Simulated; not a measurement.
**TeW3: from a trial structure to a relaxed crystal**

The calculation used DFT PBE, scalar-relativistic, plane waves, PAW.

TeW3 was placed on the Na3As structure type (P6_3/mmc, No. 194), with Te in place of As, W in place of Na, at a guessed volume.

The final relaxation ran on this input, with the default PAW datasets:

```yaml
crystal:
  lattice:
    - [4.7094796949, 0.0, 0.0]
    - [-2.3547398475, 4.0785290544, 0.0]
    - [0.0, 0.0, 7.7888569867]
  atoms:
    - { symbol: Te, position: [0.3333333333, 0.6666666667, 0.25] }
    - { symbol: Te, position: [0.6666666667, 0.3333333333, 0.75] }
    - { symbol: W, position: [0.0, 0.0, 0.25] }
    - { symbol: W, position: [0.0, 0.0, 0.75] }
    - { symbol: W, position: [0.3333333333, 0.6666666667, 0.5874697637] }
    - { symbol: W, position: [0.6666666667, 0.3333333333, 0.0874697637] }
    - { symbol: W, position: [0.3333333333, 0.6666666667, 0.9125302363] }
    - { symbol: W, position: [0.6666666667, 0.3333333333, 0.4125302363] }
basis:
  ecutwfc: 420
kpoints:
  mp_grid: { grid: [12, 12, 6] }
hamiltonian:
  xc: pbe
scf:
  occupations: { method: gaussian, width: 0.1 }
output:
  forces: true
  stress: true
  eigenvalues: true
relax:
  adjacent_minimum: "off"
  f_tol: 0.01
  max_steps: 80
  cell: { stress_tol: 0.05 }
```

Launched as:

```bash
dft run input.yaml --threads 1 --pin off --max-ram 2560MiB --backend cpu --events-out ev --progress --plain --runs-dir out
```

The run took 5.8 min on 1 thread of Intel(R) Xeon(R) Platinum 8259CL CPU @ 2.50GHz (Skylake/Cascade Lake), on a shared host, peak memory 0.86 GiB.

End of the output:

```
SCF converged after 8 iterations
Free energy (F): -76257.944467 eV
Harris-Foulkes:  -76257.944467 eV  (|F-HF|=1.46e-11)
Internal energy: -76257.902687 eV  (E = F + TS)
E sigma→0 (E₀):  -76257.923577 eV
Entropy (-TS):   -0.041780 eV (-5.222 meV/atom)
Fermi energy:    19.338400 eV
--- Per-component energies (eV) ---
  E_band       = -1010.079396
  E_kinetic    = 3063.759256
  E_local      = -6095.229246  (includes V_loc(G=0)·N_el)
  E_nonlocal   = -606.465347
  E_hartree    = 2891.009544
  E_xc         = -1846.217639
  E_vxc        = -1636.590913  (∫ρ·V_xc dr)
  E_paw        = -60705.513889  (= ΣΔE_a)
  E_vpaw       = -1517.571524  (= ΣTr[D̂ρ^β])
  E_aug_tail   = -0.000712  (compensation charges beyond the density's cutoff)
  E_ewald      = -12959.244655
  E_smearing   = -0.041780  (= −TS)
  E_closure    = 0.000000  (closes the sum)
  Σ components = -76257.944467   (vs F -76257.944467, Δ=0.00e0)
--- Forces (eV/Å), atoms counted from 1 ---
  atom   1  Te     0.00000000     0.00000000     0.00000000
  atom   2  Te     0.00000000     0.00000000     0.00000000
  atom   3  W      0.00000000     0.00000000     0.00000000
  atom   4  W      0.00000000     0.00000000     0.00000000
  atom   5  W      0.00000000     0.00000000     0.00090950
  atom   6  W      0.00000000     0.00000000     0.00090950
  atom   7  W      0.00000000     0.00000000    -0.00090950
  atom   8  W      0.00000000     0.00000000    -0.00090950
  max |Σ_I F_I| component: 1.27e-17 eV/Å
--- Stress (GPa, compression-positive) ---
        0.002899       0.000000       0.000000
        0.000000       0.002899       0.000000
        0.000000       0.000000       0.014252
  P = ⅓ Tr σ = 0.0067 GPa (0.067 kbar)
--- Relaxed structure (5 steps of the walk, 4 accepted, 1 SCFs on fresh bases) ---
  F+E_penalty+E_count = -76257.94446711 eV   max|allowed force component| = 9.095e-4 eV/Å   (the final SCF, on the basis selected at the relaxed cell)
  cell:  # Å, volume = 148.9692 Å³
    - [4.685304, 0.000000, 0.000000]
    - [-2.342652, 4.057593, 0.000000]
    - [0.000000, 0.000000, 7.835924]
  atoms:
    - { symbol: Te, position: [0.333333, 0.666667, 0.25] }
    - { symbol: Te, position: [0.666667, 0.333333, 0.750000] }
    - { symbol: W, position: [0.000000, 0.000000, 0.25] }
    - { symbol: W, position: [0.000000, 0.000000, 0.750000] }
    - { symbol: W, position: [0.333333, 0.666667, 0.585514] }
    - { symbol: W, position: [0.666667, 0.333333, 0.085514] }
    - { symbol: W, position: [0.333333, 0.666667, 0.914486] }
    - { symbol: W, position: [0.666667, 0.333333, 0.414486] }
```

Absolute energies hang on the potentials; compare differences alone.

The result has space group P6_3/mmc (No. 194). Te is coordinated by 5 W at 2.63–2.71 Å and 6 W at 3.00 Å; W on Wyckoff site b (2 atoms of the primitive cell) is coordinated by 3 Te at 2.71 Å and 6 W at 3.00 Å; around W on Wyckoff site f (4 atoms of the primitive cell) lie 1 W at 2.58 Å, 1 Te at 2.63 Å, 3 Te at 3.00 Å and 6 W at 3.00–3.02 Å.

Against the elements it lies at 1.37 eV/atom. The zero of energy is the elements' standard structures at the same level; no fitted shifts are applied.

The k mesh leaves about 4 meV/atom of noise in metals. Spin–orbit coupling is left out.

Symmetry constrained the relaxation, so the result can be a saddle point.